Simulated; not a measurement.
A crystal relaxed with r2SCAN has space group P4/mmm (No. 123) and a = 4.293 Å, c = 6.078 Å.

```tsv
atom	site	x	y	z
Xx	1a	0.0000	0.0000	0.0000
Ba	1b	0.0000	0.0000	0.5000
S	1d	0.5000	0.5000	0.5000
Ba	1c	0.5000	0.5000	0.0000
```

The r2SCAN gap is indirect, 1.962 eV (M to Γ), below the direct gap of 1.964 eV at Γ. Least and direct gap differ so little that the kind isn't settled. HSE06 gives a direct gap of 2.75 eV at Γ. Meshes: r2SCAN 6×6×4, HSE06 4×4×4. r2SCAN's ε∞ is 4.3 along all three axes, to this precision.

Task: Which element is Xx?
A. O
B. Se
C. Te

Result: A. Xx is O: Ba2SO, ordered on the rocksalt lattice (P4/mmm) with 4 atoms a cell. O is surrounded by 6 Ba at 3.04 Å; Ba is surrounded by 4 S at 3.04 Å and 2 O at 3.04 Å; S is surrounded by 6 Ba at 3.04 Å; Ba is surrounded by 4 O at 3.04 Å and 2 S at 3.04 Å.

All values are calculated for a non-magnetic cell, which may be hypothetical.

The runs are scalar-relativistic, without spin-orbit coupling.

The meshes of the hybrids are coarse, so their gaps aren't converged to the digits shown.

Run times: 7 timed runs behind this (inputs of 4 atoms) needed 8.9 s to 3.3 min of wall time each (median 34 s), on 2 threads (processor not recorded). For example: r2SCAN single point, 13 s; r2SCAN relaxation, 34 s; HSE06 single point, 2.9 min. This isn't a like-for-like benchmark. The program was a development build.
